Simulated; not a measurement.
What a trial cell of Si₅P₃ relaxes into

Computed with an electronic-structure code, DFT PBE, scalar-relativistic, plane waves, PAW. Cutoff 420 eV, Gaussian smearing, Γ-centred meshes. Cell and atoms relax first on a coarse mesh, the cell is then made exact in the group found at 0.06 to 0.08 Å, and last on a converged mesh; the steps can't lower the symmetry of their start. No spin polarisation.

This trial cell of Si₅P₃ was written down by chemical analogy (P-43m, No. 215). Its size is a guess.

```cif
data_structure
_symmetry_space_group_name_H-M 'P 1'
_symmetry_Int_Tables_number 1
_cell_length_a 5.2500
_cell_length_b 5.2500
_cell_length_c 5.2500
_cell_angle_alpha 90.000
_cell_angle_beta 90.000
_cell_angle_gamma 90.000
_cell_volume 144.70
loop_
_atom_site_label
_atom_site_type_symbol
_atom_site_fract_x
_atom_site_fract_y
_atom_site_fract_z
_atom_site_occupancy
Si1 Si 0.00000 0.00000 0.00000 1
Si2 Si 0.75000 0.25000 0.75000 1
Si3 Si 0.25000 0.75000 0.75000 1
Si4 Si 0.75000 0.75000 0.25000 1
Si5 Si 0.25000 0.25000 0.25000 1
P1 P 0.50000 0.50000 0.00000 1
P2 P 0.50000 0.00000 0.50000 1
P3 P 0.00000 0.50000 0.50000 1
```

Formation energies are uncorrected and refer to the elements' standard structures at the same level. The references include black phosphorus.

Question: Describe the relaxed structure.

Answer: The symmetry stays P-43m (No. 215). The volume per atom grows by 6.2 %, from 18.1 to 19.2 Å³. The shortest distance goes from 2.27 Å (Si–P and Si–Si) to 2.31 Å (Si–P). Conventional cell: a = 5.356 Å. Around Si on a site of symmetry -43m lie 4 Si at 2.35 Å; Si on a site of symmetry 3m has 3 P at 2.31 Å and 1 Si at 2.35 Å; P is surrounded by 4 Si at 2.31 Å.

```yaml
crystal:
  lattice:
    - [5.35576, 0.00000, 0.00000]
    - [0.00000, 5.35576, 0.00000]
    - [0.00000, 0.00000, 5.35576]
  atoms:
    - { symbol: Si, position: [0.00000, 0.00000, 0.00000] }
    - { symbol: Si, position: [0.74661, 0.25339, 0.74661] }
    - { symbol: Si, position: [0.25339, 0.74661, 0.74661] }
    - { symbol: Si, position: [0.74661, 0.74661, 0.25339] }
    - { symbol: Si, position: [0.25339, 0.25339, 0.25339] }
    - { symbol: P, position: [0.50000, 0.50000, 0.00000] }
    - { symbol: P, position: [0.50000, 0.00000, 0.50000] }
    - { symbol: P, position: [0.00000, 0.50000, 0.50000] }
```

Question: How does it come out in energy, and is it a metal?

Answer: The formation energy is +0.14 eV/atom. The gap on the 6×6×6 mesh of the 8-atom cell is 0 eV (a metal).

The separate elements lie lower, so it is unstable against them.

The last run used Gaussian smearing of 0.10 eV. An odd number of electrons in the primitive cell allows no gap without spin; a larger cell or a magnetic state could open one. The cell is a metal run without spin; a magnetic state may lie lower. The reference form of P is held partly by dispersion forces, which this level lacks. Symmetry constrained the relaxation, so the result can be a saddle point. Another cell of the same search, in P-3m1, lies 219 meV/atom lower, so this cell isn't the stable form at this level.

Cost: 3 of the runs behind this (PBE cell relaxation; inputs of 8 to 16 atoms) took 15 s to 6.4 min of wall time each, on one thread of Intel Xeon at 2.5 GHz (Skylake/Cascade Lake). Launch command: `dft run input.yaml --threads 1 --pin off --max-ram 2560MiB --backend cpu --events-out ev --progress --plain --runs-dir out`. The hosts were shared with other jobs. The program was a development build.
